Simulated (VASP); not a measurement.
# Al₃₁N₃₂: excited state by fixed occupations

Al₃₁N₃₂, defect, 63 atoms in the cell. PBE, excited states by fixed occupations; PAW potentials Al, N (PBE set).

Electron moved: highest filled to lowest empty minority-spin level, shared evenly among levels of one energy; Spin moment (muB): 3.

## Input

INCAR.step1:
```
SYSTEM = Al31N32
PREC     = Accurate       ! precision mode
ENCUT    = 450            ! plane-wave cutoff, eV
EDIFF    = 1E-6           ! SCF threshold, eV
NELM     = 200            ! most SCF steps
ALGO     = Normal         ! electronic algorithm
ISMEAR   = 0              ! smearing method
SIGMA    = 0.01           ! smearing width, eV
LREAL    = Auto         
LASPH    = .TRUE.         ! aspherical terms in the spheres
LMAXMIX  = 4              ! l up to which the mixer works
LORBIT   = 11             ! projections on sites
LWAVE    = .TRUE.         ! write WAVECAR
LCHARG   = .FALSE.        ! write CHGCAR
GGA      = PE             ! functional
ISYM     = 0            
ISPIN    = 2              ! spin polarisation
MAGMOM   = 0.0476 0.0476 0.0476 0.0476 0.0476 0.0476 0.0476 0.0476 0.0476 0.0476 0.0476 0.0476 0.0476 0.0476 0.0476 0.0476 0.0476 0.0476 0.0476 0.0476 0.0476 0.0476 0.0476 0.0476 0.0476 0.0476 0.0476 0.0476 0.0476 0.0476 0.0476 0.0476 0.0476 0.0476 0.0476 0.0476 0.0476 0.0476 0.0476 0.0476 0.0476 0.0476 0.0476 0.0476 0.0476 0.0476 0.0476 0.0476 0.0476 0.0476 0.0476 0.0476 0.0476 0.0476 0.0476 0.0476 0.0476 0.0476 0.0476 0.0476 0.0476 0.0476 0.0476 ! initial moments
NBANDS   = 150            ! bands
IBRION   = 2              ! ionic algorithm
NSW      = 80             ! ionic steps
EDIFFG   = -0.01          ! ionic threshold
NUPDOWN  = 3              ! fixed moment
```

INCAR.step2, as INCAR.step1 but for:
```
- EDIFF = 1E-6
- ALGO = Normal
- ISMEAR = 0
- NBANDS = 150
- IBRION = 2
- NSW = 80
- EDIFFG = -0.01
- NUPDOWN = 3
+ EDIFF = 1E-5
+ ALGO = All
+ ISMEAR = -2
+ NBANDS = 152
+ ISTART = 1
+ LDIAG = .FALSE.
+ FERWE = 128*1 24*0
+ FERDO = 124*1 1*0 3*0.333333 24*0
```

INCAR.step3, as INCAR.step2 but for:
```
+ IBRION = 2
+ NSW = 40
+ EDIFFG = -0.03
+ POTIM = 0.2
```

INCAR.step4, as INCAR.step3 but for:
```
- EDIFF = 1E-5
- ALGO = All
- ISMEAR = -2
- LWAVE = .TRUE.
- NBANDS = 152
- ISTART = 1
- LDIAG = .FALSE.
- IBRION = 2
- NSW = 40
- EDIFFG = -0.03
- POTIM = 0.2
- FERWE = 128*1 24*0
- FERDO = 124*1 1*0 3*0.333333 24*0
+ EDIFF = 1E-6
+ ALGO = Normal
+ ISMEAR = 0
+ LWAVE = .FALSE.
+ NBANDS = 150
+ NUPDOWN = 3
```

KPOINTS:
```
k-points
0
Gamma
  1 1 1
```

POSCAR.step1:
```
Al31N32
1.0
    8.8000000000      0.0000000000      0.0000000000
    0.0000000000      8.8000000000      0.0000000000
    0.0000000000      0.0000000000      8.8000000000
Al N
31 32
Direct
   -0.0013903800      0.2513366700      0.2519294800
    0.2504785500      0.0008695600      0.2514541300
    0.2492383000      0.2504743300     -0.0010091000
   -0.0007855100     -0.0007176800      0.4998337900
    0.0001702000      0.2505261700      0.7483512400
    0.2523031500      0.0013449200      0.7508449600
    0.2495834900      0.2498962400      0.5006376900
    0.0004789100      0.4980442500      0.0008628200
    0.0033957400      0.7478485300      0.2511587200
    0.2504301200      0.4998699800      0.2515988800
    0.2486209100      0.7501898800      0.0017067700
   -0.0002296600      0.4995122000      0.5001340700
   -0.0005190400      0.7518058700      0.7489410800
    0.2510192400      0.4985378600      0.7507813300
    0.2498775000      0.7469827700      0.4999930200
    0.4987536500     -0.0005190700      0.0017972200
    0.4986947900      0.2487614200      0.2516828200
    0.7501354500      0.0018008300      0.2503779600
    0.7489692400      0.2499225400      0.0014365100
    0.5010994400      0.0000010400      0.5000569800
    0.4998685200      0.2493242400      0.7522566800
    0.7500084000     -0.0013214900      0.7494427100
    0.7508486600      0.2507495000      0.4998397700
    0.4992190300      0.5000279300     -0.0019553300
    0.4984790400      0.7509334100      0.2494400400
    0.7504380500      0.5014234000      0.2507589900
    0.7500240800      0.7524863400      0.0007801100
    0.4995858400      0.5008553400      0.5004765300
    0.4990000200      0.7500852400      0.7498072500
    0.7477027800      0.4997985800      0.7496692600
    0.7494879100      0.7480783000      0.4995856200
    0.1249536300      0.1251190900      0.1236734500
    0.1257388900      0.3735799200      0.3747385900
    0.3765246100      0.1241911800      0.3744034100
    0.3762538100      0.3745514600      0.1246531200
    0.1252583600      0.1262254800      0.6224265600
    0.1240327600      0.3738239600      0.8737336200
    0.3740025200      0.1240209700      0.8753513800
    0.3739634900      0.3751427100      0.6254675200
    0.1241499400      0.6251521300      0.1269062700
    0.1253750600      0.8742579800      0.3749244100
    0.3739341600      0.6253149300      0.3760027800
    0.3740477900      0.8747568800      0.1262923800
    0.1244221800      0.6252183000      0.6238112100
    0.1240491100      0.8744051600      0.8774730900
    0.3745351700      0.6243977700      0.8743600100
    0.3748118200      0.8757453800      0.6252153300
    0.6273384300      0.1252429500      0.1266447800
    0.6253144400      0.3756881600      0.3733595500
    0.8748556100      0.1249216500      0.3747239100
    0.8725535500      0.3760007100      0.1245600600
    0.6245021900      0.1247100300      0.6247408200
    0.6254626100      0.3735556500      0.8739420000
    0.8753302700      0.1251654400      0.8745719800
    0.8743478300      0.3740517900      0.6249336900
    0.6263417400      0.6237976700      0.1267310400
    0.6259590700      0.8744852700      0.3758898600
    0.8733342000      0.6230323000      0.3735343400
    0.8745343800      0.8746302200      0.1244146100
    0.6251129800      0.6225736900      0.6255629000
    0.6233871600      0.8742490300      0.8745308500
    0.8736861200      0.6234420500      0.8738567300
    0.8749864500      0.8756704300      0.6256411800
```

Commands (each step's output is kept before the next begins):
```
cat potpaw_PBE.64/Al/POTCAR potpaw_PBE.64/N/POTCAR > POTCAR
cp INCAR.step1 INCAR
cp POSCAR.step1 POSCAR
mpirun -np 4 vasp_gam > vasp.out
cp CONTCAR POSCAR
cp INCAR.step2 INCAR
mpirun -np 4 vasp_gam > vasp.out
cp INCAR.step3 INCAR
mpirun -np 4 vasp_gam > vasp.out
cp CONTCAR POSCAR
rm WAVECAR CHG
cp INCAR.step4 INCAR
mpirun -np 4 vasp_gam > vasp.out
```

## Result

- Vertical excitation (eV): 1.30
- Zero-phonon line (eV): 1.26
- Vertical emission (eV): 1.22

Limits: The levels moved can belong to the host crystal rather than to the defect; other total spins weren't compared; the defect repeats every 8.8 Å, so neighbours still act on it.

VASP 6.6.1 took 686 s on 4 cores (Intel Xeon 6975P-C (Granite Rapids)), a shared host.
